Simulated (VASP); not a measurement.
# GaPH2: single point with PBE+D3(BJ)

GaPH2, a slab with vacuum:

```
Ga P H
1.0
     3.87787    0.00000    0.00000
    -1.93893    3.35833    0.00000
     0.00000    0.00000   32.00000
Ga P H
1 1 2
Direct
  0.33333 0.66667 0.51235
  0.66667 0.33333 0.48789
  0.33333 0.66667 0.56099
  0.66667 0.33333 0.44346
```

The cell was built by a generator and needn't be a form met in nature.

* Program: VASP 6.6.1
* Task: single point
* Functional: PBE
* Dispersion: D3(BJ)
* Potentials or basis: VASP PAW PBE potentials, release 64 (Ga_d, P, H)
* Cutoff: 520 eV
* k mesh: 9 × 9 × 1
* Occupations: gaussian, width 0.02 eV
* Spin: no spin polarisation

```yaml
Largest_force: 0.039 eV/Å
Band_gap_on_the_k_mesh: 2.48 eV, direct
Dispersion_energy_per_atom: -0.090 eV
```

Forces on the atoms (eV/Å):
```
Ga   0.000  0.000  0.030
P    0.000  0.000 -0.039
H    0.000  0.000 -0.024
H    0.000  0.000  0.034
```

Levels at points of the mesh, in eV from the valence-band top:
```
           k point  band 8  band 9  band 10  band 11  band 12  band 13
(0.00, 0.00, 0.00)   -1.98    0.00     0.00     2.48     3.80     4.74
```

It took 2.8 min on 1 thread of Intel(R) Xeon(R) 6975P-C (Granite Rapids) (shared host), peak memory 0.52 GiB.
